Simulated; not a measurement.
The calculation used DFT PBE, scalar-relativistic, plane waves, PAW. Cutoff 420 eV, Γ-centred meshes of about 0.25 Å⁻¹ or finer for metals and 0.3 Å⁻¹ for insulators (2π included), Gaussian smearing. No spin polarisation.

These are static total energies at zero pressure.

Two forms of Ge3P5 were relaxed alike.

A.

```cif
data_structure
_symmetry_space_group_name_H-M 'I4/mmm'
_symmetry_Int_Tables_number 139
_cell_length_a 5.1157
_cell_length_b 5.1157
_cell_length_c 10.2828
_cell_angle_alpha 90.000
_cell_angle_beta 90.000
_cell_angle_gamma 90.000
_cell_volume 269.10
loop_
_atom_site_label
_atom_site_type_symbol
_atom_site_symmetry_multiplicity
_atom_site_Wyckoff_symbol
_atom_site_fract_x
_atom_site_fract_y
_atom_site_fract_z
_atom_site_occupancy
Ge1 Ge 4 d 0.00000 0.50000 0.25000 1
Ge2 Ge 2 b 0.50000 0.50000 0.00000 1
P1 P 4 e 0.00000 0.00000 0.24094 1
P2 P 4 c 0.00000 0.50000 0.00000 1
P3 P 2 a 0.00000 0.00000 0.00000 1
```

B.

```cif
data_structure
_symmetry_space_group_name_H-M 'R3m:H'
_symmetry_Int_Tables_number 160
_cell_length_a 7.1396
_cell_length_b 7.1396
_cell_length_c 12.1188
_cell_angle_alpha 90.000
_cell_angle_beta 90.000
_cell_angle_gamma 120.000
_cell_volume 534.99
loop_
_atom_site_label
_atom_site_type_symbol
_atom_site_symmetry_multiplicity
_atom_site_Wyckoff_symbol
_atom_site_fract_x
_atom_site_fract_y
_atom_site_fract_z
_atom_site_occupancy
Ge1 Ge 9 b 0.67103 0.83551 0.32530 1
P1 P 3 a 0.33333 0.66667 0.68672 1
P2 P 9 b 0.16425 0.83575 0.09881 1
P3 P 3 a 0.33333 0.66667 0.41429 1
```

**Question.** Which would you expect to be lower, and how large is the difference?

**Answer.** A is lower, by 15 meV/atom. A has space group I4/mmm (No. 139), 16.8 Å³/atom and no gap on its mesh; B has space group R3m (No. 160), 22.3 Å³/atom and no gap. Counting P atoms around Ge (those within 1.25 times the shortest such distance or 1.15 times the sum of covalent radii, 1.27 where that leaves under three; a plus sign parts nearer from farther groups), A has Ge 6 and B has Ge 3+1. B holds P–P units of three or more atoms (shortest 2.24 Å); in A the shortest P–P distance is 2.48 Å, near bonding range too. The denser one is the lower, and pressure would at first widen the difference. Even the lower one lies +0.11 eV/atom against the reference forms of the elements (uncorrected), so neither is stable at this level. Both come from trial cells of a structure search, whose lowest cell (R3m, 17.8 Å³/atom) lies 65 meV/atom below the lower of the two.

For metals, differences of a few meV/atom aren't resolved. In I4/mmm, R3m an odd number of electrons in the primitive cell allows no gap without spin; a larger cell or a magnetic state could open one. Cells relaxed within their symmetry can be saddle points. Some candidate types were left out of the draw beforehand, so a known form may be missing.

Timing: 3 of the runs behind this (PBE cell relaxation; inputs of 8 atoms) took 59 to 95 s of wall time each, on one thread of Intel Xeon Platinum 8488C (Sapphire Rapids). Launch command: `dft run input.yaml --threads 1 --pin off --max-ram 2560MiB --backend cpu --events-out ev --progress --plain --runs-dir out`. The hosts were shared with other jobs. The program was a development build.
